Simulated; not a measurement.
The calculation used an electronic-structure code, DFT PBE, scalar-relativistic, plane waves, PAW. Settings: cutoff 420 eV, Γ-centred meshes spaced at most about 0.3 Å⁻¹, and about 0.25 Å⁻¹ or finer for metals (2π included), Gaussian smearing. No spin polarisation.

These are static total energies at zero pressure.

Question: Order these relaxed structures of Bi₂Te₂O₃ by energy, lowest first, with the energy over the lowest of them.
A. Space group R-3m (No. 166), trigonal, a = 3.664 Å, c = 41.522 Å. Around Bi lie 3 O at 2.31 Å and 3 O at 2.64 Å; Te is surrounded by 3 Te at 2.99 Å; around O on a site of symmetry 3m lie 3 Bi at 2.31 Å; O on a site of symmetry -3m has 6 Bi at 2.64 Å.
B. Space group C2/m (No. 12), monoclinic, a = 11.630 Å, b = 4.302 Å, c = 8.161 Å, β = 121.0°. Bi is surrounded by 2 O at 2.15–2.17 Å, 2 O at 2.30 Å, 3 Te at 3.54–3.73 Å, 2 Bi at 3.57 Å, 3 Bi at 4.30–4.33 Å and 3 Te at 4.35–4.41 Å; around Te lie 2 Te at 2.85 Å; O on a site of symmetry m is surrounded by 1 Bi at 2.15 Å, 2 Bi at 2.30 Å and 2 O at 2.66 Å; around O on a site of symmetry 2/m lie 2 Bi at 2.17 Å.
C. Space group P-3m1 (No. 164), trigonal, a = 3.642 Å, c = 14.455 Å. Around Bi lie 3 O at 2.30 Å and 3 O at 2.64 Å; Te has 1 Te at 2.62 Å; around O on a site of symmetry 3m lie 3 Bi at 2.30 Å; O on a site of symmetry -3m has 6 Bi at 2.64 Å.

Answer: B (0 meV/atom), C (73 meV/atom), A (132 meV/atom). Counting O or Te atoms around Bi (for each partner element, those within 1.25 times its shortest distance or 1.15 times the sum of covalent radii, where it is the nearest in units of that sum or under 1.3; a plus sign parts groups by distance over the sum of covalent radii): B has Bi 4+3+3; C has Bi 3+3; A has Bi 3+3. B holds Te–Te chains (shortest 2.85 Å); C holds Te–Te pairs (shortest 2.62 Å); A holds Te–Te nets (shortest 2.99 Å). All come from invented guesses.

No dispersion correction is applied, so the spacing and binding between layers, chains or molecules are poorly described (P-3m1, R-3m), and this can change margins and order among such cells. Spin–orbit coupling, which can matter for Bi and Te, is left out. Cells relaxed within their symmetry can be saddle points. Some candidate types were left out of the draw beforehand, so a known form may be missing.
